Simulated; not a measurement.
# ZrO (Cmmm): convergence with smearing width

Aim: find how far smearing width must go before the results for ZrO settle, at r2SCAN. This setting moves, with any that are tied to it; all else stays.

Program: an electronic-structure code. These are calculated values, not measurements. Logs are shortened: lines on timing, memory, paths and dates and some standing lists are left out, and cuts for length are marked.

## 1. The structure

Symmetry: Cmmm, No. 65, orthorhombic system. The conventional cell has a = 3.653 Å, b = 5.838 Å, c = 2.620 Å, α = 90.00°, β = 90.00°, γ = 90.00°. Zr (site symmetry mmm) is surrounded by 2 O at 1.83 Å. O (site symmetry mmm) has 2 Zr at 1.83 Å as nearest neighbours.

The cell was built by a generator and needn't be a form met in nature.

## 2. With smearing width 0.3 eV

Contents of input.yaml:

```yaml
crystal:
  lattice:
    - [1.82663986, -2.91884927, 0.0]
    - [1.82663986, 2.91884927, 0.0]
    - [0.0, 0.0, 2.61993837]
  atoms:
    - { symbol: Zr, position: [0.0, 0.0, 0.0] }
    - { symbol: O, position: [0.5, 0.5, 0.0] }
hamiltonian:
  xc: r2scan
  pseudopotentials: { kind: paw_fr }
magnetization:
  noncollinear: true
  spin_orbit: true
kpoints:
  mp_grid: { grid: [7, 7, 8] }
scf:
  occupations: { method: gaussian, width: 0.3 }
output:
  forces: true
  stress: true
  eigenvalues: true
```

Potentials or basis: built-in PAW.

Run with:

```console
> dft run input.yaml --threads 2 --pin off --max-ram 5632MiB --backend cpu --events-out ev --progress --plain --runs-dir out
```

Output:

```text
Warning: RAYON_NUM_THREADS=2 ignored (pool sized by the plan → 2); use --threads N
Engine: dft, aarch64-unknown-linux-gnu
Pseudopotentials: kind: paw_fr
Pseudopotential: Zr, paw_fr, valence charge 12, recommended cutoff 500 eV (meta_gga), Zr.paw#standard-fr
Pseudopotential: O, paw_fr, valence charge 6, recommended cutoff 500 eV (meta_gga), O.paw#standard-fr
Functional definition: r2SCAN
  parameter k0 = 0.174
  parameter k1 = 0.065
  parameter a1 = 4.9479
  exchange = r2scan_x(k0 = k0, k1 = k1, a1 = a1)
  correlation = r2scan_c
non-collinear run that drives no moment, with spin-orbit: no starting moment large enough to seed its density (crystal.atoms[].spin), no starting occupations that ask for one, no magnetisation constraint and no magnetic field, so the semilocal B_xc is pinned to zero
Crystal: 2 atoms, lattice volume = 27.937 Å³
Basis set: ecut = 500 eV, 717 PW (Γ), exchange–correlation on 108×108×80 points (64 copies of the dense FFT grid, shifted against one another)
Bands: 26, of which v1, the nominal top of the filled ones, is band 18 counted from 1 (17 counted from 0)
Symmetry: 8 space group operations + 8 with time reversal
Magnetic group: BNS 65.482 (UNI 580), of the structure as read, at distance tolerance 3.0e-5 Å
k-points: 80 of 392
Projection manifold: j_resolved (fully-relativistic pseudo-atomic orbitals)
Non-local potential: Zr, projectors of the file, l = 0: 3, l = 1: 4, l = 2: 4, l = 3: 4
Non-local potential: O, projectors of the file, l = 0: 2, l = 1: 4, l = 2: 2
PAW form: soft (Blöchl's): semilocal exchange-correlation on the pseudo side does not see the compensation charge
PAW frozen core: Zr, regenerated for the run's functional (the file was generated under x = pbe(κ = 0.804, μ = 0.2195149727645171), c = pbe(β = 0.06672455060314922))
PAW frozen core: O, regenerated for the run's functional (the file was generated under x = pbe(κ = 0.804, μ = 0.2195149727645171), c = pbe(β = 0.06672455060314922))
PAW one-centre angular grid: Zr, 590 points (default); XC on 224 Gauss nodes
PAW one-centre angular grid: O, 302 points (default); XC on 160 Gauss nodes
Initial density: superposition of atomic densities (chi_scale 0.1, normalization cell, long waves kept (reshape's long-wave potential 0.00 eV rms))
Initial wavefunctions: pseudopotential atomic-orbital guess
Functional: x = r2scan, c = r2scan; τ floored in thin density (d = 2e-4 eV/Å³)
SCF iter   1: F=—  HF=-4757.958114 eV  |F-HF|=—  |Δ(HF+E_count)|=         —  Δρ=8.34e-2  dr2=2.12e0  dr2_τ=5.72e-2  dr2_m=0.00e0 (ungated)  ethr=3.10e-3  |M|=0.00e0 ∫|m|=0.00e0 μB  |m|>n=0.0e0 m-floor=0.0e0 τ_xc=0.0e0  β_m=0.30  ⟨swp⟩=6.7  Hψ=5357  notcnv=0
preconditioner: auto → none  [metal: Δε(μ)=0.028 eV  Ē_g=10.684 eV  σ=0.300 eV  W_gap=0.05  n_scr=8 (ndim 8)  ℏωp=22.2 eV  f_vac=0.000  D(μ)=0.97/eV (n_scr^D=8)  sad-step TF]
SCF iter   2: F=—  HF=-4757.760843 eV  |F-HF|=—  |Δ(HF+E_count)|=   1.97e-1  Δρ=5.88e-2  dr2=1.08e0  dr2_τ=5.13e-3  dr2_m=0.00e0 (ungated)  ethr=3.10e-3  |M|=0.00e0 ∫|m|=0.00e0 μB  |m|>n=0.0e0 m-floor=0.0e0 τ_xc=0.0e0  β_m=0.64  ⟨swp⟩=1.9  Hψ=1444  notcnv=0  defer=90
SCF iter   3: F=—  HF=-4757.759661 eV  |F-HF|=—  |Δ(HF+E_count)|=   1.18e-3  Δρ=4.37e-2  dr2=4.85e-1  dr2_τ=1.56e-2  dr2_m=0.00e0 (ungated)  ethr=3.10e-3  |M|=0.00e0 ∫|m|=0.00e0 μB  |m|>n=0.0e0 m-floor=0.0e0 τ_xc=0.0e0  β_m=0.52  ⟨swp⟩=2.1  Hψ=1812  notcnv=0  defer=90
SCF iter   4: F=—  HF=-4757.647367 eV  |F-HF|=—  |Δ(HF+E_count)|=   1.12e-1  Δρ=6.20e-3  dr2=7.29e-3  dr2_τ=1.79e-4  dr2_m=0.00e0 (ungated)  ethr=2.70e-3  |M|=0.00e0 ∫|m|=0.00e0 μB  |m|>n=0.0e0 m-floor=0.0e0 τ_xc=0.0e0  β_m=0.69  ⟨swp⟩=2.1  Hψ=1663  notcnv=0  defer=178
SCF iter   5: F=—  HF=-4757.650566 eV  |F-HF|=—  |Δ(HF+E_count)|=   3.20e-3  Δρ=2.72e-3  dr2=1.68e-3  dr2_τ=6.84e-5  dr2_m=0.00e0 (ungated)  ethr=4.05e-5  |M|=0.00e0 ∫|m|=0.00e0 μB  |m|>n=0.0e0 m-floor=0.0e0 τ_xc=0.0e0  β_m=0.69  ⟨swp⟩=2.2  Hψ=1486  notcnv=0  defer=178
SCF iter   6: F=—  HF=-4757.650316 eV  |F-HF|=—  |Δ(HF+E_count)|=   2.50e-4  Δρ=7.02e-4  dr2=1.39e-4  dr2_τ=1.65e-6  dr2_m=0.00e0 (ungated)  ethr=9.33e-6  |M|=0.00e0 ∫|m|=0.00e0 μB  |m|>n=0.0e0 m-floor=0.0e0 τ_xc=0.0e0  β_m=0.85  ⟨swp⟩=2.3  Hψ=1287  notcnv=0  defer=178
SCF iter   7: F=—  HF=-4757.650296 eV  |F-HF|=—  |Δ(HF+E_count)|=   1.94e-5  Δρ=6.24e-5  dr2=6.82e-7  dr2_τ=2.45e-8  dr2_m=0.00e0 (ungated)  ethr=7.70e-7  |M|=0.00e0 ∫|m|=0.00e0 μB  |m|>n=0.0e0 m-floor=0.0e0 τ_xc=0.0e0  β_m=0.84  ⟨swp⟩=2.0  Hψ=1347  notcnv=0  defer=178
SCF iter   8: F=—  HF=-4757.650297 eV  |F-HF|=—  |Δ(HF+E_count)|=   9.70e-7  Δρ=1.52e-5  dr2=6.16e-8  dr2_τ=9.96e-10  dr2_m=0.00e0 (ungated)  ethr=5.56e-10  |M|=0.00e0 ∫|m|=0.00e0 μB  |m|>n=0.0e0 m-floor=0.0e0 τ_xc=0.0e0  β_m=0.91  ⟨swp⟩=9.6  Hψ=5395  notcnv=0
SCF iter   9: F=-4757.650297 eV  HF=-4757.650297 eV  |F-HF|=1.05e-10  |Δ(HF+E_count)|=   4.86e-9  Δρ=1.72e-6  dr2=5.40e-10  dr2_τ=1.75e-11  dr2_m=0.00e0 (ungated)  ethr=3.42e-10  |M|=0.00e0 ∫|m|=0.00e0 μB  |m|>n=0.0e0 m-floor=0.0e0 τ_xc=0.0e0  ⟨swp⟩=2.1  Hψ=3394  notcnv=0
SCF 1 converged in 9 iterations: F = -4757.650297 eV  dr2 = 5.40e-10
SCF converged after 9 iterations
Magnetization: |M| = 0.0000 μB,  M = (+0.0000, +0.0000, +0.0000) μB
Absolute magnetization: 0.0000 μB (∫|m|)
  site 0: m = (+0.0000, +0.0000, +0.0000) μB, |m| = 0.0000 μB  (R = 0.75 Å)
  site 1: m = (+0.0000, +0.0000, +0.0000) μB, |m| = 0.0000 μB  (R = 0.75 Å)
Free energy (F): -4757.650297 eV
Harris-Foulkes:  -4757.650297 eV  (|F-HF|=1.05e-10)
Internal energy: -4757.607792 eV  (E = F + TS)
E sigma→0 (E₀):  -4757.629045 eV
Entropy (-TS):   -0.042505 eV (-21.253 meV/atom)
Fermi energy:    14.379968 eV
--- Per-component energies (eV) ---
  E_band       = -88.749905
  E_kinetic    = 526.810526
  E_local      = -1014.440870  (includes V_loc(G=0)·N_el)
  E_nonlocal   = 128.283216
  E_hartree    = 346.525304
  E_xc         = -232.889319
  E_vxc        = -322.566533  (∫ρ·V_xc dr)
  E_paw        = -3127.401785  (= ΣΔE_a)
  E_vpaw       = -119.563098  (= ΣTr[D̂ρ^β])
  E_aug_tail   = 0.001012  (compensation charges beyond the density's cutoff)
  E_vtau       = 19.675375  (kinetic-family band-sum trace: ∫τ·v_τ [+ j·A + Jᵃ·Aᵃ] dr)
  E_ewald      = -1384.298883
  E_core_change = -0.196994  (= ΣΔE_core)
  E_smearing   = -0.042505  (= −TS)
  E_closure    = 0.000000  (closes the sum)
  Σ components = -4757.650297   (vs F -4757.650297, Δ=0.00e0)
--- Forces (eV/Å), atoms counted from 1 ---
  atom   1  Zr    -0.00000000    -0.00000000     0.00000000
  atom   2  O      0.00000000     0.00000000     0.00000000
  max |Σ_I F_I| component: 6.31e-30 eV/Å
--- Stress (GPa, compression-positive) ---
      145.261163       0.000000      -0.000000
        0.000000      -2.396702       0.000000
       -0.000000       0.000000      45.711126
  P = ⅓ Tr σ = 62.8585 GPa (628.585 kbar)
--- Band table (eV; the first three rows and the last of 80) ---
  k-point 0: bands = ["-36.1964", "-36.1964", "-14.8183", "-14.8183", "-13.2452", "-13.2452", "-11.8156", "-11.8156", "-7.5005", "-7.5005", "9.0046", "9.0046", "10.5934", "10.5934", "11.2021", "11.2021", "11.8785", "11.8785", "12.9404", "12.9404", "13.8142", "13.8142", "19.8712", "19.8712", "20.2890", "20.2890"]
  k-point 1: bands = ["-36.1335", "-36.1335", "-14.8119", "-14.8119", "-13.2171", "-13.2171", "-12.2179", "-12.2179", "-7.4087", "-7.4087", "9.0906", "9.0906", "10.1260", "10.1260", "11.9020", "11.9020", "11.9733", "11.9733", "13.5720", "13.5720", "14.0166", "14.0166", "18.5548", "18.5548", "18.8573", "18.8573"]
  k-point 2: bands = ["-35.9780", "-35.9780", "-14.8725", "-14.8725", "-13.3401", "-13.3401", "-12.8282", "-12.8282", "-7.1784", "-7.1784", "9.0686", "9.0686", "9.3080", "9.3080", "11.9799", "11.9799", "13.2040", "13.2040", "14.5570", "14.5570", "15.9560", "15.9560", "16.4046", "16.4046", "16.6349", "16.6349"]
  k-point 79: bands = ["-35.7068", "-35.7068", "-15.3694", "-15.3694", "-13.8891", "-13.8891", "-13.1032", "-13.1032", "-6.8342", "-6.8342", "8.0482", "8.0482", "9.0693", "9.0693", "11.1743", "11.1743", "12.0841", "12.0841", "13.4060", "13.4060", "18.3757", "18.3757", "19.7700", "19.7700", "24.4993", "24.4993"]
```

It took 9.8 s on 2 threads of Arm Neoverse V2, shared host; peak memory 0.54 GiB.

Results:

* Free energy: -4757.6503 eV
* Pressure: 62.9 GPa
* Band gap on the k mesh: none (metal or under the smearing width)

## 3. With smearing width 0.2 eV

input.yaml: that of step 2 with these lines changed.

```diff
@@ -17,3 +17,3 @@
 scf:
-  occupations: { method: gaussian, width: 0.3 }
+  occupations: { method: gaussian, width: 0.2 }
 output:
```

Potentials or basis: built-in PAW.

Run with:

```console
> dft run input.yaml --threads 2 --pin off --max-ram 5632MiB --backend cpu --events-out ev --progress --plain --runs-dir out
```

Run time: 9.8 s. Hardware: 2 threads of Arm Neoverse V2, shared host; peak memory 0.54 GiB.

Results:

```
Free energy            : -4757.6385 eV
Pressure               : 62.8 GPa
Band gap on the k mesh : none (metal or under the smearing width)
```

## 4. With smearing width 0.15 eV

input.yaml: that of step 3 with these lines changed.

```diff
@@ -17,3 +17,3 @@
 scf:
-  occupations: { method: gaussian, width: 0.2 }
+  occupations: { method: gaussian, width: 0.15 }
 output:
```

Run with:

```console
> dft run input.yaml --threads 2 --pin off --max-ram 5632MiB --backend cpu --events-out ev --progress --plain --runs-dir out
```

Wall time 10 s (2 threads of Arm Neoverse V2, shared host); peak memory 0.54 GiB.

Results:

```
Free energy            : -4757.6345 eV
Pressure               : 62.7 GPa
Band gap on the k mesh : none (metal or under the smearing width)
```

## 5. With smearing width 0.1 eV

input.yaml: that of step 4 with these lines changed.

```diff
@@ -17,3 +17,3 @@
 scf:
-  occupations: { method: gaussian, width: 0.15 }
+  occupations: { method: gaussian, width: 0.1 }
 output:
```

Run with:

```console
> dft run input.yaml --threads 2 --pin off --max-ram 5632MiB --backend cpu --events-out ev --progress --plain --runs-dir out
```

It took 10 s on 2 threads of Arm Neoverse V2, shared host; peak memory 0.54 GiB.

Results:

```yaml
Free_energy: -4757.6318 eV
Pressure: 62.7 GPa
Band_gap_on_the_k_mesh: none (metal or under the smearing width)
```

## 6. With smearing width 0.05 eV

input.yaml: that of step 5 with these lines changed.

```diff
@@ -17,3 +17,3 @@
 scf:
-  occupations: { method: gaussian, width: 0.1 }
+  occupations: { method: gaussian, width: 0.05 }
 output:
```

Potentials or basis: built-in PAW.

Run with:

```console
> dft run input.yaml --threads 2 --pin off --max-ram 5632MiB --backend cpu --events-out ev --progress --plain --runs-dir out
```

It took 10 s on 2 threads of Arm Neoverse V2, shared host; peak memory 0.54 GiB.

The run converged. Its results:

| Quantity | Value |
| --- | --- |
| Free energy | -4757.6301 eV |
| Pressure | 62.6 GPa |
| Band gap on the k mesh | none (metal or under the smearing width) |

## 7. With smearing width 0.025 eV

input.yaml: that of step 6 with these lines changed.

```diff
@@ -17,3 +17,3 @@
 scf:
-  occupations: { method: gaussian, width: 0.05 }
+  occupations: { method: gaussian, width: 0.025 }
 output:
```

Run with:

```console
> dft run input.yaml --threads 2 --pin off --max-ram 5632MiB --backend cpu --events-out ev --progress --plain --runs-dir out
```

Run time: 9.3 s. Hardware: 2 threads of Arm Neoverse V2, shared host; peak memory 0.54 GiB.

It converged, with:

* Free energy: -4757.6297 eV
* Pressure: 62.5 GPa
* Band gap on the k mesh: none (metal or under the smearing width)

## 8. With smearing width 0.01 eV

input.yaml: that of step 7 with these lines changed.

```diff
@@ -17,3 +17,3 @@
 scf:
-  occupations: { method: gaussian, width: 0.025 }
+  occupations: { method: gaussian, width: 0.01 }
 output:
```

Run with:

```console
> dft run input.yaml --threads 2 --pin off --max-ram 5632MiB --backend cpu --events-out ev --progress --plain --runs-dir out
```

It took 9.4 s on 2 threads of Arm Neoverse V2, shared host; peak memory 0.54 GiB.

The run converged. Its results:

| Quantity | Value |
| --- | --- |
| Free energy | -4757.6296 eV |
| Pressure | 62.5 GPa |

## 9. With smearing width 0.005 eV

input.yaml: that of step 8 with these lines changed.

```diff
@@ -17,3 +17,3 @@
 scf:
-  occupations: { method: gaussian, width: 0.01 }
+  occupations: { method: gaussian, width: 0.005 }
 output:
```

Potentials or basis: built-in PAW.

Run with:

```console
> dft run input.yaml --threads 2 --pin off --max-ram 5632MiB --backend cpu --events-out ev --progress --plain --runs-dir out
```

Run time: 9.4 s. Hardware: 2 threads of Arm Neoverse V2, shared host; peak memory 0.54 GiB.

Results (log left out):

```yaml
Free_energy: -4757.6296 eV
Pressure: 62.5 GPa
```

## 10. Result

```csv
smearing width,"energy less the tightest run, at zero smearing (meV/atom)",pressure (GPa),SCF cycles,CPU time (s),peak memory (GiB)
0.3 eV,0.27,62.86,9,19,0.54
0.2 eV,0.22,62.76,9,19,0.54
0.15 eV,0.07,62.71,9,19,0.54
0.1 eV,-0.04,62.65,9,19,0.54
0.05 eV,0.03,62.60,9,20,0.54
0.025 eV,0.03,62.55,9,18,0.54
0.01 eV,0.00,62.51,9,18,0.54
0.005 eV,0.00,62.50,9,18,0.54
```

Against the tightest run, the energy stays within 1 meV/atom from 0.3 eV on; the pressure stays within 0.1 GPa from 0.05 eV on. Narrower smearing needs a denser k mesh, so at a fixed mesh the narrowest width isn't the most accurate. The tightest run that finished is the yardstick and may itself not be fully converged.

Caveats: the pressure on the cell as given is tens of GPa; the PAW data sets come from PBE, with cores solved anew for the run's functional, which leaves a small shift of forces and pressure.
